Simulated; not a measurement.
## Thickness series of a CoSi2/ZnS/NiSi2 junction

Wanted: T(E), the conductance and its decay constant for CoSi2/ZnS/NiSi2. The lower electrode is CoSi2 fluorite(111) turned by 180 degrees (type B), the upper one NiSi2 fluorite(111) turned by 180 degrees (type B); the barrier is ZnS wurtzite(0001) (whole bilayers). In the first transport cell, after relaxation, the nearest pair of electrode and barrier is Si–S at 2.33 Å, along the normal, at the lower face and Si–Zn at 2.47 Å, along the normal, at the upper one. All share a net of side 3.82 Å, which strains the lower electrode by +0.8 %, the upper one by -0.5 % and the barrier by -0.8 %, against typed lattice constants near PBE's. The first steps treat the bulk electrodes alone.

Main program and level: unnamed code; PBE DFT, plane waves, PAW files, in the first sound run; inputs show where later runs differ.

Report form: the programs' logs are mostly left out.

## (1) Set-up

The structure is trigonal, space group R-3m (No. 166). The conventional cell has a = 3.820 Å, b = 3.820 Å, c = 9.233 Å, α = 90.00°, β = 90.00°, γ = 120.00°. Nearest to Si lie 4 Co at 2.31 to 2.34 Å. Nearest to Co lie 8 Si at 2.31 to 2.34 Å. Farther neighbours are not listed.

## (2) The strained electrode

The electrode is held to the junction's net and relaxed along the normal; its spacing is used for the ideal lead layers.

Contents of input.yaml:

```yaml
crystal:
  lattice:
    - [3.82, 0.0, 0.0]
    - [-1.91, 3.3082170425, 0.0]
    - [0.0, 0.0, 9.2325113864]
  atoms:
    - { symbol: Si, position: [0.0, 0.0, 0.0] }
    - { symbol: Co, position: [0.6666666667, 0.3333333333, 0.0833333333] }
    - { symbol: Si, position: [0.3333333333, 0.6666666667, 0.1666666667] }
    - { symbol: Si, position: [0.6666666667, 0.3333333333, 0.3333333333] }
    - { symbol: Co, position: [0.3333333333, 0.6666666667, 0.4166666667] }
    - { symbol: Si, position: [0.0, 0.0, 0.5] }
    - { symbol: Si, position: [0.3333333333, 0.6666666667, 0.6666666667] }
    - { symbol: Co, position: [0.0, 0.0, 0.75] }
    - { symbol: Si, position: [0.6666666667, 0.3333333333, 0.8333333333] }
kpoints:
  mp_grid: { grid: [12, 12, 3] }
scf:
  occupations: { method: fermi_dirac, width: 0.1 }
  max_iter: 150
hamiltonian:
  xc: pbe
relax:
  f_tol: 0.01
  max_steps: 40
  cell: { fix: [a, b, angles] }
```

Started as:

```sh
> dft run input.yaml --threads 8 --pin off --max-ram 24576MiB --backend cpu --events-out ev --progress --plain --runs-dir out
```

Wall time 9.8 s (8 threads of Arm Neoverse V1, shared host); peak memory 0.73 GiB; 73 s of CPU time.

This run has no spin polarisation, although Co can carry a moment.

Step by step:

```
step  energy less that of the first step (eV)  largest force component (eV/Å)  pressure (GPa)  volume (Å³)
   1                                   0.0000                          0.1431           -1.71       116.67
   2                                  -0.0033                          0.0898           -1.69       116.65
   3                                  -0.0055                          0.0005           -1.61       116.59
  4*                                  -0.0054                          0.0005           -1.61       116.59
```

Relaxation steps marked * repeat the geometry before them on a plane-wave basis chosen anew for their cell, so energy and pressure can jump there.

The run keeps the 36 symmetry operations that it works with, so distortions that break them were not tested.

```
conventional cell, symmetrised  before  after  change
                         a (Å)   3.820  3.820  +0.0 %
                         b (Å)   3.820  3.820  +0.0 %
                         c (Å)   9.233  9.226  -0.1 %
              volume (Å³/atom)   12.96  12.95  -0.1 %
```

The atoms that moved most (Å, as changes of fractional coordinates times the final cell):

```
atom     dx     dy      dz  length
 Si4  0.000  0.000   0.013   0.013
 Si3  0.000  0.000  -0.013   0.013
 Si1  0.000  0.000   0.013   0.013
 Si6  0.000  0.000  -0.013   0.013
 Si7  0.000  0.000   0.013   0.013
 Si9  0.000  0.000  -0.013   0.013
```

This step gave:

* free energy: -19197.5858 eV
* Fermi energy: 12.69 eV
* pressure: -1.614 GPa

The relaxation ends with a largest force component of 5.2e-4 eV/Å.

## (3) Layer spacing of the electrode

System of this step: Si2Ni (NiSi2). It takes space group R-3m (No. 166, trigonal). Conventional cell: a = 3.820 Å, b = 3.820 Å, c = 9.439 Å, α = 90.00°, β = 90.00°, γ = 120.00°. Si has 4 Ni at 2.34 to 2.36 Å nearest. Nearest to Ni lie 8 Si at 2.34 to 2.36 Å. Farther neighbours are not listed.

input.yaml, the sections that differ from step 2:

```yaml
crystal:
  lattice:
    - [3.82, 0.0, 0.0]
    - [-1.91, 3.3082170425, 0.0]
    - [0.0, 0.0, 9.4386254325]
  atoms:
    - { symbol: Si, position: [0.0, 0.0, 0.0] }
    - { symbol: Ni, position: [0.6666666667, 0.3333333333, 0.0833333333] }
    - { symbol: Si, position: [0.3333333333, 0.6666666667, 0.1666666667] }
    - { symbol: Si, position: [0.6666666667, 0.3333333333, 0.3333333333] }
    - { symbol: Ni, position: [0.3333333333, 0.6666666667, 0.4166666667] }
    - { symbol: Si, position: [0.0, 0.0, 0.5] }
    - { symbol: Si, position: [0.3333333333, 0.6666666667, 0.6666666667] }
    - { symbol: Ni, position: [0.0, 0.0, 0.75] }
    - { symbol: Si, position: [0.6666666667, 0.3333333333, 0.8333333333] }
# kpoints, scf, hamiltonian, relax: as in step 2
```

It took 12 s on 8 threads; peak memory 0.74 GiB; 90 s of CPU time.

This run has no spin polarisation, although Ni can carry a moment.

Relaxation path:

```
step  energy less that of the first step (eV)  largest force component (eV/Å)  pressure (GPa)  volume (Å³)
   1                                   0.0000                          0.1022            2.22       119.28
   2                                  -0.0076                          0.0634            1.51       119.85
   3                                  -0.0103                          0.0069            0.88       120.37
   4                                  -0.0103                          0.0013            0.90       120.36
  5*                                  -0.0106                          0.0013            0.90       120.36
```

Relaxation steps marked * repeat the geometry before them on a plane-wave basis chosen anew for their cell, so energy and pressure can jump there.

The run keeps the 36 symmetry operations that it works with, so distortions that break them were not tested.

```
conventional cell, symmetrised  before  after  change
                         a (Å)   3.820  3.820  +0.0 %
                         b (Å)   3.820  3.820  +0.0 %
                         c (Å)   9.439  9.524  +0.9 %
              volume (Å³/atom)   13.25  13.37  +0.9 %
```

The atoms that moved most (Å, as changes of fractional coordinates times the final cell):

```
atom     dx     dy      dz  length
 Si7  0.000  0.000  -0.016   0.016
 Si1  0.000  0.000  -0.016   0.016
 Si4  0.000  0.000  -0.016   0.016
 Si3  0.000  0.000   0.016   0.016
 Si6  0.000  0.000   0.016   0.016
 Si9  0.000  0.000   0.016   0.016
```

Numbers from this step:

* free energy: -21337.2455 eV
* Fermi energy: 12.98 eV
* pressure: 0.9001 GPa

The relaxation ends with a largest force component of 0.0013 eV/Å.

## (4) Relaxation

System of this step: CoSi2/ZnS/NiSi2. The cell holds 12 atoms: 6 Si, 1 Co, 2 S, 2 Zn and 1 Ni. Its edges and angles: a = 3.820 Å, b = 3.820 Å, c = 30.766 Å, α = 90.0°, β = 90.0°, γ = 120.0°. Vacuum lies along c.

The starting distances are typed guesses, too rough for a quantity that is exponential in distance. A short slab in vacuum serves: only the barrier and the layers next to it are taken over, and later cells can add or drop layers in the barrier's middle. The dipole correction removes the field that unlike faces would set up across the vacuum.

Contents of input.yaml:

```yaml
crystal:
  lattice:
    - [3.82, 0.0, 0.0]
    - [-1.91, 3.3082170425, 0.0]
    - [0.0, 0.0, 30.7662848002]
  atoms:
    - { symbol: Si, position: [0.66666667, 0.33333333, 0.2600248958] }
    - { symbol: Si, position: [0.0, 0.0, 0.3100391211] }
    - { symbol: Co, position: [0.66666667, 0.33333333, 0.3350462337] }
    - { symbol: Si, position: [0.33333333, 0.66666667, 0.3600533463] }
    - { symbol: S, position: [0.33333333, 0.66666667, 0.4318852238] }
    - { symbol: Zn, position: [0.66666667, 0.33333333, 0.4572494639] }
    - { symbol: S, position: [0.66666667, 0.33333333, 0.5349918911] }
    - { symbol: Zn, position: [0.33333333, 0.66666667, 0.5603561312] }
    - { symbol: Si, position: [0.33333333, 0.66666667, 0.6377135377] }
    - { symbol: Ni, position: [0.0, 0.0, 0.6632789293] }
    - { symbol: Si, position: [0.66666667, 0.33333333, 0.688844321] }
    - { symbol: Si, position: [0.0, 0.0, 0.7399751042] }
kpoints:
  mp_grid: { grid: [8, 8, 1] }
scf:
  occupations: { method: fermi_dirac, width: 0.1 }
  max_iter: 150
hamiltonian:
  xc: pbe
efield:
  axis: 3
  dipole_correction: true
relax:
  f_tol: 0.04
  max_steps: 60
output:
  forces: true
```

It took 17 s on 8 threads; peak memory 1.3 GiB.

This run has no spin polarisation although its electron count is odd.

Relaxation path:

```
step  energy less that of the first step (eV)  largest force component (eV/Å)
   1                                   0.0000                          0.9892
   2                                  -0.1259                          0.5954
   3                                  -0.1767                          0.1368
   4                                  -0.1812                          0.0805
   5                                  -0.1827                          0.0170
```

The run keeps the 6 symmetry operations that it works with, so distortions that break them were not tested.

The atoms that moved most (Å):

```
atom     dx     dy      dz  length
 Co3  0.000  0.000  -0.188   0.188
Si11  0.000  0.000   0.186   0.186
 Si9  0.000  0.000   0.132   0.132
 Si4  0.000  0.000  -0.122   0.122
 Si1  0.000  0.000  -0.095   0.095
Ni10  0.000  0.000   0.071   0.071
 Si2  0.000  0.000  -0.058   0.058
 Zn8  0.000  0.000   0.043   0.043
```

Final coordinates:

```cif
data_structure
_symmetry_space_group_name_H-M 'P 1'
_symmetry_Int_Tables_number 1
_cell_length_a 3.8200
_cell_length_b 3.8200
_cell_length_c 30.7663
_cell_angle_alpha 90.000
_cell_angle_beta 90.000
_cell_angle_gamma 120.000
_cell_volume 388.81
loop_
_atom_site_label
_atom_site_type_symbol
_atom_site_fract_x
_atom_site_fract_y
_atom_site_fract_z
_atom_site_occupancy
Si1 Si 0.66667 0.33333 0.25693 1
Si2 Si 0.00000 0.00000 0.30815 1
Co3 Co 0.66667 0.33333 0.32892 1
Si4 Si 0.33333 0.66667 0.35610 1
S5 S 0.33333 0.66667 0.43187 1
Zn6 Zn 0.66667 0.33333 0.45858 1
S7 S 0.66667 0.33333 0.53446 1
Zn8 Zn 0.33333 0.66667 0.56176 1
Si9 Si 0.33333 0.66667 0.64200 1
Ni10 Ni 0.00000 0.00000 0.66558 1
Si11 Si 0.66667 0.33333 0.69488 1
Si12 Si 0.00000 0.00000 0.74022 1
```

This step gave:

```yaml
free_energy: -23224.1647 eV
fermi_energy: 2.163 eV
work_function_upper_face: 4.907 eV
work_function_lower_face: 5.410 eV
dipole_moment: 0.03510 e·Å
dipole_field: 0.01634 V/Å
```

The largest force component on a free atom ends at 0.017 eV/Å. The work functions of the outer faces are 5.41 and 4.91 eV.

(Continued in part 2 of 3.)

[Logs are printed without paths, hosts, clocks, repeated set-up lines and the standing remarks that a program may print on its own settings, such as how far it seeks lower states.]

[Hosts, paths, dates, database ids (printed as entryN), source tags and the programs' standing remarks are cut or masked in the printed files.]
